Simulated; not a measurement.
# Monolayer of BN, 2 atoms, biaxial strain -4.0 %

Aim: the perfect cell at several levels of theory (PBEsol, HSE06 and r²SCAN), as the reference that defects and stacks are counted from.

Method: density functional theory, PAW datasets, plane waves.

### 1 The system as built

2 atoms (1 B, 1 N); a = 2.403 Å, b = 2.403 Å, c = 15.000 Å, α = 90.00°, β = 90.00°, γ = 120.00°.

Steps to follow: (2) PBEsol relaxation at a 9×9×1 mesh, on 1 × NVIDIA GB300 Max-Q with 8 threads of Arm Neoverse-V2; (3) HSE06 single point at a 6×6×1 mesh, on 1 × NVIDIA GB300 Max-Q with 8 threads of Arm Neoverse-V2; (4) r²SCAN single point at a 6×6×1 mesh, on 1 × NVIDIA GB300 Max-Q with 8 threads of Arm Neoverse-V2.

### 2 Relaxation of the positions (PBEsol)

The input, in.yaml:

```yaml
crystal:
  lattice:
    - [2.403491, 0.000000, 0.000000]
    - [-1.201746, 2.081485, 0.000000]
    - [0.000000, 0.000000, 15.000000]
  atoms:
    - { symbol: B, position: [0.333333, 0.666667, 0.500000] }
    - { symbol: N, position: [0.666667, 0.333333, 0.500000] }
kpoints:
  mp_grid: { grid: [9, 9, 1] }
hamiltonian:
  xc: pbesol
scf:
  occupations: { method: fermi_dirac, width: 0.01 }
relax:
  f_tol: 0.03
  max_steps: 80
  escape_saddle: false
  adjacent_minimum: "off"
output:
  forces: true
  eigenvalues: true
  populations: true
```

On the command line:

```console
$ dft run in.yaml --threads 8 --pin off --max-ram 76000MiB --runs-dir r --events-out ev --progress --plain --backend cuda --devices 0,
```

Only the run's report was kept, not its log:

```tsv
item	value
plane waves	1425
k points	12
bands	8
electrons	8
SCF iterations of the last step	9
free energy (eV)	-533.5512
E at zero smearing (eV)	-533.5512
Fermi energy (eV)	-0.903
largest force (eV/Å)	0.000 on atom 1
```

It took 1.8 s on 1 × NVIDIA GB300 Max-Q with 8 threads of Arm Neoverse-V2, shared host; peak host memory 1.4 GiB.

### 3 HSE06 on the final geometry

The input, in.yaml:

```yaml
crystal:
  lattice:
    - [2.403491, 0.000000, 0.000000]
    - [-1.201746, 2.081484, 0.000000]
    - [0.000000, 0.000000, 15.000000]
  atoms:
    - { symbol: B, position: [0.333333, 0.666667, 0.500000] }
    - { symbol: N, position: [0.666667, 0.333333, 0.500000] }
kpoints:
  mp_grid: { grid: [6, 6, 1] }
hamiltonian:
  xc: hse06
scf:
  occupations: { method: fermi_dirac, width: 0.01 }
output:
  forces: true
  eigenvalues: true
  populations: true
  eigenstates: { kpoints: [[0, 0, 0]], e_range: [-4.0, 4.0], localisation: true }
```

On the command line:

```console
$ dft run in.yaml --threads 8 --pin off --max-ram 76000MiB --runs-dir r --events-out ev --progress --plain --backend cuda --devices 0,
```

From the report of the run (the log itself wasn't saved):

```tsv
item	value
plane waves	1425
k points	7
bands	8
electrons	8
SCF iterations	10
outer exchange loops	2
free energy (eV)	-542.3452
E at zero smearing (eV)	-542.3452
Fermi energy (eV)	-1.186
largest force (eV/Å)	0.000 on atom 1
```

It took 3.5 s on 1 × NVIDIA GB300 Max-Q with 8 threads of Arm Neoverse-V2, shared host; peak host memory 1.9 GiB.

Top filled level -3.938 eV, lowest empty level 1.559 eV: 5.50 eV apart at a 6×6×1 mesh.

Planar mean of the electrostatic potential energy along c, from the vacuum level:

| z (Å) | v (eV) |
| --- | --- |
| 0.00 | 0.00 |
| 0.28 | 0.00 |
| 0.56 | 0.00 |
| 0.69 | 0.00 |
| 0.97 | 0.00 |
| 1.25 | 0.00 |
| 1.53 | 0.00 |
| 1.81 | 0.00 |
| 2.08 | 0.00 |
| 2.22 | 0.00 |
| 2.50 | 0.00 |
| 2.78 | 0.00 |
| 3.06 | 0.00 |
| 3.33 | 0.00 |
| 3.47 | 0.00 |
| 3.75 | 0.00 |
| 4.03 | 0.00 |
| 4.31 | 0.00 |
| 4.58 | 0.00 |
| 4.72 | 0.00 |
| 5.00 | -0.01 |
| 5.28 | -0.03 |
| 5.56 | -0.08 |
| 5.83 | -0.21 |
| 6.11 | -0.55 |
| 6.25 | -0.91 |
| 6.53 | -2.42 |
| 6.81 | -6.43 |
| 7.08 | -17.92 |
| 7.36 | -29.15 |
| 7.50 | -30.82 |
| 7.78 | -24.48 |
| 8.06 | -11.31 |
| 8.33 | -3.84 |
| 8.61 | -1.47 |
| 8.75 | -0.91 |
| 9.03 | -0.34 |
| 9.31 | -0.13 |
| 9.58 | -0.05 |
| 9.86 | -0.02 |
| 10.14 | -0.01 |
| 10.28 | 0.00 |
| 10.56 | 0.00 |
| 10.83 | 0.00 |
| 11.11 | 0.00 |
| 11.39 | 0.00 |
| 11.53 | 0.00 |
| 11.81 | 0.00 |
| 12.08 | 0.00 |
| 12.36 | 0.00 |
| 12.64 | 0.00 |
| 12.78 | 0.00 |
| 13.06 | 0.00 |
| 13.33 | 0.00 |
| 13.61 | 0.00 |
| 13.89 | 0.00 |
| 14.17 | 0.00 |
| 14.31 | 0.00 |
| 14.58 | 0.00 |
| 14.86 | 0.00 |

The top filled level lies 6.40 eV and the lowest empty level 0.90 eV below the vacuum level.

### 4 Single point with r²SCAN

in.yaml, as its differences from that of step 3:

```diff
@@ -11,3 +11,3 @@
 hamiltonian:
-  xc: hse06
+  xc: r2scan
 scf:
```

On the command line:

```console
$ dft run in.yaml --threads 8 --pin off --max-ram 76000MiB --runs-dir r --events-out ev --progress --plain --backend cuda --devices 0,
```

From the report of the run (the log itself wasn't saved):

```tsv
item	value
plane waves	1957
k points	7
bands	8
electrons	8
SCF iterations	8
free energy (eV)	-543.8798
E at zero smearing (eV)	-543.8798
Fermi energy (eV)	-0.839
largest force (eV/Å)	0.000 on atom 1
```

Wall time 1.8 s (1 × NVIDIA GB300 Max-Q with 8 threads of Arm Neoverse-V2, shared host); peak host memory 1.5 GiB.

Top filled level -3.394 eV, lowest empty level 1.709 eV: 5.10 eV apart at a 6×6×1 mesh.

The top filled level lies 5.86 eV and the lowest empty level 0.75 eV below the vacuum level.

### 5 Summary of results

```
 level         time  top filled to lowest empty (eV)  top filled below vacuum (eV)  energy (eV/atom)
 HSE06  3.5 s (GPU)                             5.50                          6.40         -271.1726
r²SCAN  1.8 s (GPU)                             5.10                          5.86         -271.9399
```

**Reading.** At the same k points, r²SCAN gives a spacing 0.39 eV smaller than the 5.50 eV of HSE06.
